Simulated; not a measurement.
**LuPd3: properties at the relaxed cell**

Aim: for LuPd3, fit an equation of state.

Program: an electronic-structure code. Level of theory: DFT PBE, scalar-relativistic, plane waves, PAW. These are calculated values, not measurements.

## 1. The structure to begin with

It takes space group Pm-3m (No. 221, cubic). Conventional cell: a = 4.089 Å, b = 4.089 Å, c = 4.089 Å, α = 90.00°, β = 90.00°, γ = 90.00°. Lu (site symmetry m-3m) is surrounded by 12 Pd at 2.89 Å. Pd (site symmetry 4/mmm) has 8 Pd at 2.89 Å and 4 Lu at 2.89 Å as nearest neighbours.

As a file:

```xyz
4
Lattice="4.0892 0.0000 0.0000 0.0000 4.0892 0.0000 0.0000 0.0000 4.0892" Properties=species:S:1:pos:R:3 pbc="T T T"
Lu    0.0000    0.0000    0.0000
Pd    0.0000    2.0446    2.0446
Pd    2.0446    0.0000    2.0446
Pd    2.0446    2.0446    0.0000
```

It is the result of an earlier relaxation at this level (volume 17.09 Å³/atom; gap on the mesh: none (metal)).

## 2. The cell scaled to 0.97 of its volume

File input.yaml:

```yaml
crystal:
  lattice:
    - [4.0479151736, 0.0, 0.0]
    - [0.0, 4.0479151736, 0.0]
    - [0.0, 0.0, 4.0479151736]
  atoms:
    - { symbol: Lu, position: [0.0, 0.0, 0.0] }
    - { symbol: Pd, position: [0.0, 0.5, 0.5] }
    - { symbol: Pd, position: [0.5, 0.0, 0.5] }
    - { symbol: Pd, position: [0.5, 0.5, 0.0] }
basis:
  ecutwfc: 420
kpoints:
  mp_grid: { grid: [10, 10, 10] }
hamiltonian:
  xc: pbe
scf:
  occupations: { method: gaussian, width: 0.1 }
output:
  forces: true
  stress: true
  eigenvalues: true
```

Started as:

```console
> dft run input.yaml --threads 1 --pin off --max-ram 2560MiB --backend cpu --events-out ev --progress --plain --runs-dir out
```

## 3. Point at V/V0 = 1.03

input.yaml: that of step 2 with these lines changed.

```diff
@@ -2,5 +2,5 @@
   lattice:
-    - [4.0479151736, 0.0, 0.0]
-    - [0.0, 4.0479151736, 0.0]
-    - [0.0, 0.0, 4.0479151736]
+    - [4.129713276, 0.0, 0.0]
+    - [0.0, 4.129713276, 0.0]
+    - [0.0, 0.0, 4.129713276]
   atoms:
```

## 4. Point at V/V0 = 0.94

input.yaml: that of step 3 with these lines changed.

```diff
@@ -2,5 +2,5 @@
   lattice:
-    - [4.129713276, 0.0, 0.0]
-    - [0.0, 4.129713276, 0.0]
-    - [0.0, 0.0, 4.129713276]
+    - [4.0057463239, 0.0, 0.0]
+    - [0.0, 4.0057463239, 0.0]
+    - [0.0, 0.0, 4.0057463239]
   atoms:
```

## 5. Volume × 1.06

input.yaml: that of step 4 with these lines changed.

```diff
@@ -2,5 +2,5 @@
   lattice:
-    - [4.0057463239, 0.0, 0.0]
-    - [0.0, 4.0057463239, 0.0]
-    - [0.0, 0.0, 4.0057463239]
+    - [4.1694244936, 0.0, 0.0]
+    - [0.0, 4.1694244936, 0.0]
+    - [0.0, 0.0, 4.1694244936]
   atoms:
```

## 6. Point at V/V0 = 0.91

input.yaml: that of step 5 with these lines changed.

```diff
@@ -2,5 +2,5 @@
   lattice:
-    - [4.1694244936, 0.0, 0.0]
-    - [0.0, 4.1694244936, 0.0]
-    - [0.0, 0.0, 4.1694244936]
+    - [3.9626704443, 0.0, 0.0]
+    - [0.0, 3.9626704443, 0.0]
+    - [0.0, 0.0, 3.9626704443]
   atoms:
```

## 7. Point at V/V0 = 1.10

input.yaml: that of step 6 with these lines changed.

```diff
@@ -2,5 +2,5 @@
   lattice:
-    - [3.9626704443, 0.0, 0.0]
-    - [0.0, 3.9626704443, 0.0]
-    - [0.0, 0.0, 3.9626704443]
+    - [4.2212238832, 0.0, 0.0]
+    - [0.0, 4.2212238832, 0.0]
+    - [0.0, 0.0, 4.2212238832]
   atoms:
```

## 8. The cell scaled to 0.88 of its volume

input.yaml: that of step 7 with these lines changed.

```diff
@@ -2,5 +2,5 @@
   lattice:
-    - [4.2212238832, 0.0, 0.0]
-    - [0.0, 4.2212238832, 0.0]
-    - [0.0, 0.0, 4.2212238832]
+    - [3.9186371281, 0.0, 0.0]
+    - [0.0, 3.9186371281, 0.0]
+    - [0.0, 0.0, 3.9186371281]
   atoms:
```

(Steps that only read results are left out.)

What does the calculation give? Wanted: equilibrium volume of the fit; bulk modulus.

The runs gave:

| quantity | value |
| --- | --- |
| equilibrium volume of the fit | 17.09 Å³/atom |
| bulk modulus | 134 GPa |
| its pressure derivative | 4.9 |

**Reading.** With 134 GPa the solid is stiff. These runs have no spin-orbit coupling; with Lu it would split and shift bands.

Run times: 7 of the runs behind this (PBE single point; inputs of 4 atoms) took 13 to 15 s of wall time each (median 14 s), on one thread (processor not recorded). The program was a development build.
